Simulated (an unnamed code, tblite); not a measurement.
## A script for ZnSnP2 (GFN1-xTB)

These are simulated results from tblite 0.8.0, not measurements. The cell was built from a prototype and was relaxed with r2SCAN in plane waves (unnamed code). It may be hypothetical. All runs are without spin polarisation.

It is trigonal, P3m1 (No. 156); conventional cell a = 3.989 Å, c = 6.586 Å, 22.69 Å³ an atom. Zn has 4 P at 2.36–2.49 Å; Sn has 4 P at 2.46–2.57 Å; P has 1 Zn at 2.49 Å and 3 Sn at 2.57 Å; P has 3 Zn at 2.36 Å and 1 Sn at 2.46 Å.

tblite solves periodic systems at the zone centre alone, so the script builds a cluster of 3×3×2 conventional cells (72 atoms), which folds in a coarse mesh of k points.

run.py reads:

```python
import json
from ase import Atoms
from ase.build import make_supercell
from ase.units import Bohr, GPa, Hartree
from tblite.interface import Calculator

atoms = Atoms(['Zn', 'Sn', 'P', 'P'],
              cell=[[3.988756, 0.0, -0.0], [-1.994378, 3.454364, -0.0], [-0.0, -0.0, 6.586031]],
              scaled_positions=[[0.333333, 0.666667, -0.025568], [0.666667, 0.333333, 0.524306], [0.333333, 0.666667, 0.352793], [0.666667, 0.333333, 0.898468]],
              pbc=True)
cluster = make_supercell(atoms, [[3, 0, 0], [0, 3, 0], [0, 0, 2]])
calc = Calculator('GFN1-xTB', cluster.numbers, cluster.positions / Bohr, lattice=cluster.cell[:] / Bohr, periodic=cluster.pbc)
calc.set('temperature', 0.02 / Hartree)
calc.set('max-iter', 150)
res = calc.singlepoint()
levels = res.get('orbital-energies') * Hartree
nv = round(res.get('orbital-occupations').sum() / 2)
cells = len(cluster) // len(atoms)
out = {'energy_per_cell': res.get('energy') * Hartree / cells, 'homo': levels[nv - 1], 'lumo': levels[nv],
       'stress': (-res.get('virial') * Hartree / cluster.get_volume() / GPa).tolist(), 'charges': res.get('charges')[:len(atoms)].tolist(), 'electrons': 2 * nv / cells}
json.dump(out, open('results.json', 'w'))
for key, value in out.items():
    print(key, value)
```

Command: `python run.py`.

What it printed:

```
------------------------------------------------------------
  cycle        total energy    energy error   density error
------------------------------------------------------------
      1     -155.6516262829  -1.5551009E+02   4.6535899E-01
      2     -153.4325261321   2.2191002E+00   3.0965433E-01
      3     -151.3652834879   2.0672426E+00   3.8519761E-01
      4     -155.7460870752  -4.3808036E+00   1.5143261E-01
      5     -156.4785632635  -7.3247619E-01   1.0543816E-02
      6     -156.4810994330  -2.5361695E-03   5.9368679E-03
      7     -156.4122048320   6.8894601E-02   2.8477761E-02
      8     -156.4817638145  -6.9558982E-02   3.0517134E-03
      9     -156.4817366592   2.7155333E-05   1.7747474E-03
     10     -156.4821035994  -3.6694023E-04   3.5636156E-04
     11     -156.4821113633  -7.7639052E-06   1.3517743E-04
     12     -156.4821116935  -3.3017062E-07   1.1603384E-04
     13     -156.4821124332  -7.3976020E-07   5.7106821E-05
     14     -156.4821126713  -2.3804469E-07   1.7486370E-05
------------------------------------------------------------

energy_per_cell -236.56084298925077
homo -9.092693397963458
lumo -9.092693146746598
stress [[4.813150558500754, 7.965804652133332e-05, -4.221433324707147e-05], [7.96580465213484e-05, 4.813243077626433, 2.4432648402067677e-05], [-4.2214333247200674e-05, 2.4432648402095954e-05, 3.3082316876342284]]
charges [0.12815088861918855, 0.060849956050303994, -0.05535997214956943, -0.13370565399839887]
electrons 16.0
```

The cycle table is in hartree for the whole cluster, and the lines after it are in eV (the energy for one cell). The printed stress is in GPa and positive in compression, and the pressure is its mean diagonal.

GFN1-xTB gives no gap at the points read. On the same cell, plane-wave PBE (unnamed code, 12×12×4 k points and the special points) gives no gap (an overlap of 0.01 eV at the points read) and r2SCAN a level spacing of 0.01 eV, too small to call a gap; on shared hosts these took about 32 and 84 core-seconds on the 4-atom cell. Spin-orbit coupling, left out in all these runs, can cut or reorder the gap by tenths of an eV, up to about 1 eV with Pb or Bi.

The same script was run on cells scaled at fixed shape and fractional coordinates:

```tsv
volume (Å³/atom)	energy (meV/atom)	pressure (GPa, positive in compression)	gap (eV)
19.96	164.0	15.50	0.26
21.33	58.6	9.71	0.00
22.69	0.0	4.31	0.00
24.05	-18.5	0.25	0.00
25.41	-7.0	-2.81	0.00
```

A Birch-Murnaghan fit puts the minimum at 24.16 Å³/atom, 6.5 % above the given cell, with a bulk modulus of 63.8 GPa at fixed shape.

xTB was fitted mostly to molecules, and a small cluster samples few k points, so gaps, pressures and kinks along a curve can be far from a solid's.

No spin-orbit coupling is included; it can move band edges with weight on the heavy atoms by tenths of an eV.
